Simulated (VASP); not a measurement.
Runs of VASP 6.6.1 on CrF2. The structure is monoclinic, space group C2/m (No. 12). The conventional cell has a = 5.364 Å, b = 3.288 Å, c = 3.782 Å, α = 90.00°, β = 90.04°, γ = 90.00°. Around Cr (site symmetry 2/m) lie 6 F at 2.00 to 2.22 Å. F (site symmetry m) is surrounded by 3 Cr at 2.00 to 2.22 Å. The cell comes from a database or a generator and needn't be the stable form of this composition.

```csv
spin,U,fixed moment (μB),further INCAR settings,gap on the mesh (eV),pressure (GPa),moment (μB),largest force (eV/Å)
"collinear, ferromagnetic start",Cr d U = 7 eV,-,ALGO = Normal; EDIFF = 1e-07,2.70,8.2,4.00,1.29
"collinear, ferromagnetic start",Cr d U = 2 eV,2,ALGO = Normal; EDIFF = 1e-06,-,-1.5,2.00,(b)
off,Cr d U = 2 eV,-,ALGO = Normal; EDIFF = 1e-06,0.29,-7.5,-,(a)
"collinear, random start",Cr d U = 2 eV,-,ALGO = Fast; EDIFF = 1e-06; NBANDS = 24,0.66,3.6,4.00,1.47
"collinear, random start",Cr d U = 7 eV,-,ALGO = Fast; EDIFF = 1e-06; NBANDS = 24,2.70,8.2,4.00,1.29
"collinear, ferromagnetic start",Cr d U = 2 eV,-,ALGO = Fast; EDIFF = 1e-06,0.66,3.6,4.00,1.47
```

Alike in all rows: task single point; level PBEsol+U; potentials or basis VASP PAW PBE potentials, release 64 (Cr_pv, F); cell as given; k mesh 7 × 7 × 5; cutoff (eV) 520; smearing gaussian 0.05 eV.

Task: Estimate the missing entries.

Result: (a) 2.03; (b) 1.74.

Caveats: the PAW data sets were made with another functional, which shifts forces and pressure a little; an odd mesh through Γ misses points on the zone boundary, where band edges often lie (some runs); a cell with one magnetic atom can't hold antiferromagnetic order, which such compounds often take (some runs); the total moment is fixed, so each spin has its own Fermi level (some runs).

Timing: 6 timed runs behind this (PBEsol+U single point; inputs of 3 atoms) needed 2 to 3.4 min of wall time each (median 3.2 min), on one MPI rank of AMD EPYC 7R43 (Zen 3). Launch command: `mpirun -np 1 vasp_std > vasp.out`. The hosts were shared, so the times are rough.
